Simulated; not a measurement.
**Does the screen's order of Lu₃HfBe₄ cells survive refinement?**

Theory: DFT PBE, scalar-relativistic, plane waves, PAW. Each cell gets a short relaxation within its symmetry: 420 eV, a coarse mesh through Γ, smearing of 0.2 eV, at most 16 steps to 0.08 eV/Å and 0.8 GPa. No spin polarisation. Energies are free energies per atom, good to about 0.1 eV/atom between metallic cells, end volumes are rough, and groups of ends are read at 0.1 Å.

The best distinct ends for Lu₃HfBe₄, in the order of the screen (coordination counts all near atoms (those within 1.25 times the shortest distance at each site; a plus sign parts nearer from farther groups; a slash parts the counts of unlike sites)):

```json
{"cell": "1", "form": "Im-3m", "sites": "Lu 6b; Hf 2a; Be 8c", "coordination": "Lu 8+6, Hf 8+6, Be 8+6", "k mesh": "4×4×4", "V (Å³/atom)": "17.4", "ΔF (meV/atom)": "0"}
{"cell": "2", "form": "R3m", "sites": "Lu 9b; Hf 3a; Be 9b, 3a", "coordination": "Lu 5+4, Hf 3+9, Be 2+1/9", "k mesh": "3×3×3", "V (Å³/atom)": "18.1", "ΔF (meV/atom)": "234"}
{"cell": "3", "form": "Pmmm", "sites": "Lu 2t, 1c; Hf 1a; Be 1g, 2s, 1e", "coordination": "Lu 2+6/6+2, Hf 6, Be 5/6+2", "k mesh": "5×4×3", "V (Å³/atom)": "19.5", "ΔF (meV/atom)": "334"}
```

Each was then relaxed again at the same cutoff on a converged mesh (about 0.25 Å⁻¹ or finer for metals, 0.3 Å⁻¹ for insulators) with narrower smearing and tight tolerances.

Q: What do the converged relaxations give?

A: The order holds; relative to cell 1, the largest shift is 3 meV/atom, for cell 2.

```csv
cell,k mesh,smearing (eV),V (Å³/atom),ΔE (meV/atom),shift from the screen (meV/atom),gap on mesh (eV)
1,8×8×8,0.10,17.3,0,0,0.00
2,6×6×6,0.10,18.2,231,-3,0.00
3,8×6×6,0.10,19.5,336,2,0.00
```

Energies count from cell 1; meshes are those of each computed cell. The screen's values are free energies at wide smearing, which favour metallic cells; the refined ones are extrapolated to zero smearing.

Even the lowest cell shown lies +0.06 eV/atom against the elements' standard structures at this level. These runs have no spin–orbit coupling, which can matter for Hf. Some types were kept out of the candidates beforehand, so the set may lack a known form.

Cost: 6 of the runs behind this (PBE cell relaxation; inputs of 8 atoms) took 68 s to 13 min of wall time each (median 6.4 min), on one thread of Intel Xeon at 2.5 GHz (Skylake/Cascade Lake). Launch command: `dft run input.yaml --threads 1 --pin off --max-ram 2560MiB --backend cpu --events-out ev --progress --plain --runs-dir out`. The hosts were shared, so the times are rough. The program was a development build.
